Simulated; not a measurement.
All numbers below come from DFT PBE, scalar-relativistic, plane waves, PAW. All cells share a 420 eV cutoff and Γ-centred k meshes spaced at most about 0.3 Å⁻¹ (about 0.25 or finer for metals, 2π included). No spin polarisation.

Temperature and zero-point effects are left out.

Two relaxed structures of SiF:

1.

```
Si F
1.0
     5.04355    0.00000    0.00000
     0.00000    5.04355    0.00000
     0.00000    0.00000    5.04355
Si F
4 4
Direct
  0.90474 0.90474 0.90474
  0.59526 0.09526 0.40474
  0.40474 0.59526 0.09526
  0.09526 0.40474 0.59526
  0.09651 0.09651 0.09651
  0.40349 0.90349 0.59651
  0.59651 0.40349 0.90349
  0.90349 0.59651 0.40349
```

2.

```
Si F
1.0
     4.51521    0.00000    0.00000
     0.00000    4.51521    0.00000
     0.00000    0.00000    4.51521
Si F
3 3
Cartesian
  2.2576 0.0000 0.0000
  0.0000 2.2576 0.0000
  0.0000 0.0000 2.2576
  0.0000 2.2576 2.2576
  2.2576 0.0000 2.2576
  2.2576 2.2576 0.0000
```

**Question.** Which is lower in energy, and by how much?

**Answer.** Cell 1 is lower, by 0.39 eV/atom. Cell 1 has space group P2_13 (No. 198), 16.0 Å³/atom and no gap on its mesh; cell 2 has space group Pm-3m (No. 221), 15.3 Å³/atom and no gap. Counting F atoms around Si (those within 1.25 times the shortest such distance or 1.15 times the sum of covalent radii; the shortest distance is added where it is long for a bond), cell 1 has Si 1 and cell 2 has Si 4 from 2.3 Å. In cell 1, Si is surrounded by 1 F at 1.68 Å; F has 1 Si at 1.68 Å. In cell 2, around Si lie 4 F at 2.26 Å; around F lie 4 Si at 2.26 Å. Both come from invented guesses. The lowest form computed isn't among them: it has space group Pmma (No. 51), 17.2 Å³/atom and lies 173 meV/atom below the best shown.

No dispersion correction is applied, so the spacing and binding between layers, chains or molecules are poorly described (P2_13), and this can change margins and order among such cells. In Pm-3m an odd number of electrons in the primitive cell allows no gap without spin; a larger cell or a magnetic state could open one. Cells relaxed within their symmetry can be saddle points. Some types were kept out of the candidates beforehand, so the set may lack a known form.
